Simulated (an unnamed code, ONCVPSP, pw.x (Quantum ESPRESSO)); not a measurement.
## What a changed setting does to a pw.x run (diamond Ge)

Potential: optimised norm-conserving Vanderbilt (ONCV), ONCVPSP 4.0.1.1 (patched build), PBE; core [Ar] 3d10, reference 4s2 4p2; waves: 4s: rc 1.55 bohr, ncon 4, nbas 8, qcut 4.3 1/bohr, 2 projectors, debl 2.7 Ha; 4p: rc 2.45 bohr, ncon 4, nbas 8, qcut 4.1 1/bohr, 3 projectors, debl 2.5 Ha; d scattering state at 0.2 Ha: rc 2.10 bohr, ncon 3, nbas 6, qcut 4.5 1/bohr, 1 projector; local part: polynomial inside 1.00 bohr (lpopt 5, dvloc0 0 Ha); core correction: none.

The reference run (k-mesh 8³, cutoffs 40/160 Ry, Fermi–Dirac 0.01 Ry, mixing_beta 0.4, conv_thr 1e-9, no spin) gives 0.25 GPa at 23.951 Å³/atom, where all-electron LAPW gives 0.00 GPa. This run, with its own iteration cap, changes conv_thr to 1.0, a wrong or extreme entry chosen on purpose.

```
&control
  calculation='scf', prefix='x', pseudo_dir='./', outdir='./tmp', tstress=.true., disk_io='none'
/
&system
  ibrav=0, nat=2, ntyp=1, ecutwfc=40, ecutrho=160, nbnd=11,
  occupations='smearing', smearing='fd', degauss=0.01
/
&electrons
  conv_thr=1, mixing_beta=0.4, electron_maxstep=70
/
ATOMIC_SPECIES
Ge 1.0 Ge.UPF
CELL_PARAMETERS angstrom
  0.00000000 2.88253474 2.88253474
  2.88253474 0.00000000 2.88253474
  2.88253474 2.88253474 0.00000000
ATOMIC_POSITIONS crystal
Ge 0.0000 0.0000 0.0000
Ge 0.2500 0.2500 0.2500
K_POINTS automatic
8 8 8 0 0 0
```

```bash
pw.x < Ge.scf.in > Ge.scf.out
```

**Question.** How does the run end?

**Answer.** It converges in 1 iterations; the free energy moves by +10.7 meV/atom and the pressure by +3.62 GPa. The result is not a property of the crystal.

```
Message from routine setup:
     using ibrav=0 with symmetry is DISCOURAGED, use correct ibrav instead
     lattice parameter (alat)  =       7.7035  a.u.
     unit-cell volume          =     323.2587 (a.u.)^3
     number of electrons       =         8.00
     number of Kohn-Sham states=           11
     kinetic-energy cutoff     =      40.0000  Ry
     charge density cutoff     =     160.0000  Ry
     scf convergence threshold =      1.0E+00
     Exchange-correlation= PBE
     number of k points=    29  Fermi-Dirac smearing, width (Ry)=  0.0100
     iteration #  1     ecut=    40.00 Ry     beta= 0.40
     the Fermi energy is     4.8898 ev
!    total energy              =     -15.75619283 Ry
     estimated scf accuracy    <       0.03021917 Ry
     smearing contrib. (-TS)   =      -0.00077128 Ry
     The total energy is F=E-TS. E is the sum of the following terms:
     one-electron contribution =       3.45521784 Ry
     hartree contribution      =       1.25975093 Ry
     xc contribution           =      -4.64781178 Ry
     ewald contribution        =     -15.82257855 Ry
     convergence has been achieved in   1 iterations
          total   stress  (Ry/bohr**3)                   (kbar)     P=       38.73
     Message from routine punch:
     Nothing written, as per user request (disk_io='none')
```

The run took about 2.9 s on one core of a shared host (Neoverse-N1, 64 threads, 124 GiB, load 57).

Quantum ESPRESSO was version 7.5.
